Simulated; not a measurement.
AgCl, AgBr, AgI: one prototype (rocksalt), with Cl, Br, I on the same site. Each was relaxed with r2SCAN in a PAW code, and the gaps are read on those cells (d direct, i indirect). No spin polarisation and no zero-point or thermal terms; whether a cell exists isn't addressed.

| compound | a (Å) | gap, PBE (eV) | gap, r2SCAN (eV) | gap, HSE06 (eV) | mean ε∞, r2SCAN |
| --- | --- | --- | --- | --- | --- |
| AgCl | 5.546 | 0.91 i (L → Γ) | 1.48 i (L → Γ) | 2.41 i (L → Γ) | 4.5 |
| AgBr | 5.785 | 0.68 i (L → Γ) | 1.29 i (L → Γ) | 2.03 i (L → Γ) | 5.2 |
| AgI | 6.125 | 0.68 i (L → X) | 1.19 i (L → X) | 1.82 i (L → X) | 6.5 |

From AgCl to AgBr, a changes by +0.239 Å and the HSE06 gap by -0.38 eV. From AgBr to AgI, a changes by +0.340 Å and the HSE06 gap by -0.21 eV.

No spin-orbit coupling is included; it can move band edges with weight on the heavy atoms by tenths of an eV.

The meshes of the hybrids are coarse, so their gaps aren't converged to the digits shown.

Run times: 19 timed runs behind this (inputs of 2 atoms) needed 1.4 s to 2.6 min of wall time each (median 6.8 s), on 2 threads of AMD EPYC 7R43 (Zen 3) or Arm Neoverse N1 (where recorded). Some hosts were shared, and the program was a development build.
